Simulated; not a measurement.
ZrP in the WC-type structure

Level of theory: DFT, PBEsol, scalar-relativistic, no spin polarisation; plane waves to 420 eV with PAW datasets, Γ-centred 10×10×10 mesh, 0.05 eV Gaussian smearing; PAW files: the program's generated set soft_2.

```
CELL_PARAMETERS angstrom
3.54063 0.00000 0.00000
-1.77032 3.06628 0.00000
0.00000 0.00000 3.38727
ATOMIC_POSITIONS crystal
Zr 0.00000 0.00000 0.00000
P 0.66667 0.33333 0.50000
```

This is a trial structure; measured cells of the compound in the Crystallography Open Database are in space group Fm-3m (rock salt).

The cell is relaxed to zero pressure at this level.

```yaml
Space_group: P-6m2 (No. 187)
Volume: 18.39 Å³/atom
Formation_energy_from_the_elements_0_K_uncorrected: -1.26 eV/atom
Pressure_derivative_B0′: 4.0
```

Problem. Fill in the band gap (PBEsol).

Solution. zero (metallic).

Problem. Fill in the bulk modulus (Birch–Murnaghan) (PBEsol).

Solution. 136 GPa.

The calculation's cell holds 17 valence electrons, an odd number. Without magnetic order each band takes two, so one stays part-filled and the crystal must be a metal. (Only strong correlation, outside this picture, could make a Mott insulator of it.) A formal count (Zr⁴⁺, P³⁻) leaves 1 electron a formula unit beyond the anions' closed shells. It goes into the bands above the anion p states, which fits the metal found.

Spin polarisation wasn't tried.

Wall time of the runs with 2 atoms in the input, where recorded: PBEsol fixed-volume relaxation (4 runs), 8.9 to 9.7 s each; PBEsol single point, 9.6 s. They ran on 4 threads (processor not recorded). Launch command: `dft run input.yaml --threads 4 --pin off --max-ram 4096MiB --backend cpu --events-out ev --progress --plain --runs-dir out`. This isn't a like-for-like benchmark. The program was a development build.
